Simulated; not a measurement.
# YAlGe: a short molecular-dynamics run, part 2 of 2

Aim: set YAlGe (a distorted structure, 12 atoms, not relaxed) in motion for 40 steps of 1 fs at constant energy, with velocities drawn for 600 K, and see how temperature, energy and positions respond.

DFT PBE, plane waves, PAW, scalar-relativistic, no spin polarisation. Earlier steps stand in the parts before.

## (4) Frames from the trajectory

Positions (Å) and forces (eV/Å):

```xyz
12
Lattice="6.117 5.163 -0.040 2.021 -5.143 -0.042 0.058 -0.024 -5.757" Properties=species:S:1:pos:R:3:forces:R:3 pbc="T T T" time_fs=5.0 T=685 dE=-0.1211
Y     2.200   -1.972   -4.215   -0.459   -0.417   -1.747
Y     4.205    3.349   -4.313    0.240   -1.891    0.297
Y     3.973   -3.323   -1.382    1.457    1.208   -2.086
Y     6.245    2.153   -1.520   -1.060   -1.043   -0.157
Ge    2.234    1.032   -4.613    0.337    0.317    2.343
Ge    6.179    0.970   -4.393   -0.399    2.056    0.764
Ge    2.138   -1.194   -1.493   -0.012    1.154    0.791
Ge    6.191   -1.000   -1.405   -0.254   -0.404   -0.796
Al    7.989    0.198   -0.083    1.056   -0.759   -0.871
Al    4.242    0.039   -5.779   -0.128   -0.459   -0.389
Al    0.348    0.215   -3.214   -1.070   -0.995    1.708
Al    4.124   -0.259   -2.861    0.291    1.233    0.144
12
Lattice="6.117 5.163 -0.040 2.021 -5.143 -0.042 0.058 -0.024 -5.757" Properties=species:S:1:pos:R:3:forces:R:3 pbc="T T T" time_fs=10.0 T=842 dE=-0.3442
Y     2.206   -1.973   -4.222   -0.443   -0.390   -1.551
Y     4.206    3.339   -4.321    0.228   -1.713    0.228
Y     3.974   -3.302   -1.400    1.410    1.092   -1.839
Y     6.240    2.151   -1.499   -0.941   -0.997   -0.293
Ge    2.244    1.003   -4.614   -0.007    0.490    2.336
Ge    6.171    0.987   -4.391   -0.436    1.780    0.655
Ge    2.136   -1.174   -1.479   -0.078    1.041    0.613
Ge    6.199   -1.022   -1.410   -0.223   -0.247   -0.661
Al    7.996    0.217   -0.092    0.995   -0.815   -0.707
Al    4.205    0.053   -5.801    0.274   -0.567   -0.319
Al    0.305    0.212   -3.188   -0.809   -0.955    1.505
Al    4.168   -0.279   -2.847    0.032    1.282    0.032
12
Lattice="6.117 5.163 -0.040 2.021 -5.143 -0.042 0.058 -0.024 -5.757" Properties=species:S:1:pos:R:3:forces:R:3 pbc="T T T" time_fs=15.0 T=1034 dE=-0.6175
Y     2.211   -1.975   -4.233   -0.407   -0.369   -1.304
Y     4.208    3.324   -4.329    0.197   -1.481    0.158
Y     3.978   -3.278   -1.422    1.335    0.942   -1.529
Y     6.233    2.146   -1.479   -0.781   -0.942   -0.412
Ge    2.253    0.976   -4.607   -0.345    0.678    2.259
Ge    6.161    1.009   -4.386   -0.399    1.422    0.505
Ge    2.134   -1.150   -1.462   -0.161    0.877    0.401
Ge    6.206   -1.044   -1.417   -0.175   -0.092   -0.505
Al    8.012    0.228   -0.107    0.885   -0.835   -0.452
Al    4.171    0.062   -5.827    0.639   -0.625   -0.225
Al    0.254    0.200   -3.148   -0.547   -0.878    1.223
Al    4.213   -0.287   -2.833   -0.243    1.301   -0.120
12
Lattice="6.117 5.163 -0.040 2.021 -5.143 -0.042 0.058 -0.024 -5.757" Properties=species:S:1:pos:R:3:forces:R:3 pbc="T T T" time_fs=20.0 T=1227 dE=-0.8918
Y     2.214   -1.977   -4.247   -0.358   -0.358   -1.026
Y     4.210    3.305   -4.336    0.137   -1.214    0.098
Y     3.986   -3.251   -1.449    1.230    0.761   -1.194
Y     6.224    2.138   -1.460   -0.583   -0.880   -0.512
Ge    2.262    0.951   -4.593   -0.608    0.861    2.111
Ge    6.151    1.037   -4.380   -0.293    1.018    0.349
Ge    2.132   -1.123   -1.444   -0.260    0.668    0.163
Ge    6.212   -1.067   -1.426   -0.124    0.057   -0.341
Al    8.035    0.232   -0.126    0.742   -0.822   -0.157
Al    4.143    0.065   -5.854    0.919   -0.615   -0.093
Al    0.199    0.180   -3.098   -0.299   -0.768    0.903
Al    4.256   -0.283   -2.820   -0.503    1.292   -0.302
12
Lattice="6.117 5.163 -0.040 2.021 -5.143 -0.042 0.058 -0.024 -5.757" Properties=species:S:1:pos:R:3:forces:R:3 pbc="T T T" time_fs=25.0 T=1394 dE=-1.1295
Y     2.217   -1.981   -4.264   -0.305   -0.358   -0.737
Y     4.212    3.283   -4.342    0.036   -0.927    0.057
Y     3.997   -3.222   -1.480    1.095    0.553   -0.863
Y     6.213    2.128   -1.442   -0.356   -0.812   -0.588
Ge    2.268    0.930   -4.572   -0.757    1.012    1.894
Ge    6.139    1.068   -4.372   -0.131    0.600    0.213
Ge    2.128   -1.093   -1.425   -0.369    0.424   -0.090
Ge    6.218   -1.090   -1.437   -0.089    0.197   -0.183
Al    8.066    0.229   -0.147    0.581   -0.777    0.135
Al    4.122    0.063   -5.882    1.087   -0.531    0.092
Al    0.141    0.153   -3.040   -0.072   -0.628    0.568
Al    4.294   -0.268   -2.809   -0.721    1.247   -0.497
12
Lattice="6.117 5.163 -0.040 2.021 -5.143 -0.042 0.058 -0.024 -5.757" Properties=species:S:1:pos:R:3:forces:R:3 pbc="T T T" time_fs=30.0 T=1517 dE=-1.3049
Y     2.218   -1.986   -4.284   -0.255   -0.363   -0.456
Y     4.215    3.258   -4.349   -0.108   -0.629    0.037
Y     4.011   -3.192   -1.512    0.934    0.330   -0.546
Y     6.201    2.115   -1.426   -0.107   -0.736   -0.642
Ge    2.272    0.911   -4.544   -0.789    1.116    1.616
Ge    6.126    1.101   -4.364    0.077    0.187    0.113
Ge    2.123   -1.063   -1.407   -0.472    0.157   -0.348
Ge    6.224   -1.112   -1.447   -0.093    0.328   -0.043
Al    8.101    0.218   -0.167    0.412   -0.698    0.403
Al    4.112    0.056   -5.910    1.139   -0.385    0.322
Al    0.082    0.121   -2.976    0.134   -0.465    0.222
Al    4.326   -0.242   -2.803   -0.875    1.157   -0.678
12
Lattice="6.117 5.163 -0.040 2.021 -5.143 -0.042 0.058 -0.024 -5.757" Properties=species:S:1:pos:R:3:forces:R:3 pbc="T T T" time_fs=35.0 T=1585 dE=-1.4016
Y     2.219   -1.992   -4.304   -0.209   -0.364   -0.195
Y     4.218    3.231   -4.355   -0.293   -0.325    0.033
Y     4.028   -3.161   -1.546    0.749    0.102   -0.240
Y     6.189    2.101   -1.411    0.153   -0.651   -0.676
Ge    2.273    0.896   -4.511   -0.732    1.165    1.294
Ge    6.114    1.134   -4.356    0.324   -0.205    0.048
Ge    2.117   -1.032   -1.390   -0.541   -0.115   -0.597
Ge    6.229   -1.132   -1.458   -0.154    0.450    0.074
Al    8.141    0.202   -0.183    0.240   -0.582    0.646
Al    4.111    0.045   -5.934    1.090   -0.209    0.567
Al    0.025    0.084   -2.911    0.328   -0.280   -0.142
Al    4.350   -0.205   -2.804   -0.955    1.015   -0.814
12
Lattice="6.117 5.163 -0.040 2.021 -5.143 -0.042 0.058 -0.024 -5.757" Properties=species:S:1:pos:R:3:forces:R:3 pbc="T T T" time_fs=40.0 T=1592 dE=-1.4111
Y     2.220   -1.998   -4.325   -0.168   -0.355    0.038
Y     4.219    3.204   -4.362   -0.509   -0.017    0.039
Y     4.047   -3.129   -1.581    0.541   -0.124    0.061
Y     6.177    2.085   -1.399    0.410   -0.553   -0.693
Ge    2.272    0.885   -4.474   -0.629    1.164    0.950
Ge    6.103    1.167   -4.347    0.600   -0.569    0.009
Ge    2.109   -1.001   -1.375   -0.544   -0.374   -0.825
Ge    6.234   -1.152   -1.469   -0.279    0.560    0.175
Al    8.182    0.180   -0.193    0.061   -0.428    0.866
Al    4.120    0.033   -5.954    0.963   -0.041    0.777
Al   -0.030    0.045   -2.847    0.523   -0.076   -0.523
Al    4.366   -0.159   -2.811   -0.971    0.815   -0.875
```

## (5) What came out

This closing draws on all 2 parts.

```
                             quantity                             value
                               length                  40 steps of 1 fs
     temperature, first and last step                    600 and 1592 K
             temperature, second half  mean 1477 K, from 1227 to 1597 K
        potential energy, second half      -104 meV/atom from the start
   largest change of the total energy                     0.05 meV/atom
mean square displacement, second half    Al 0.077, Ge 0.028, Y 0.021 Å²
```

The temperature starts at 600 K and averages 1477 K in the second half, where it ranges from 1227 to 1597 K; the start was no minimum (force components up to 2.3 eV/Å), and the potential energy that it sheds (104 meV/atom) turns into motion. The total energy strays from its start by at most 0.05 meV/atom, under 0.1 % of the mean kinetic energy, which is good for a step of 1 fs. No atom gets farther than 0.58 Å from its start, with the drift of the whole removed, against a typical distance of 2.5 Å between sites at the start. Averages from a run of 40 fs with 12 atoms are rough.

Time and hardware: the run behind this (12 atoms in its input) took 5.7 min on 2 threads (processor not recorded). Launch command: `dft run input.yaml --threads 2 --pin off --max-ram 2560MiB --backend cpu --events-out ev --progress --plain --runs-dir out`. The program was a development build.
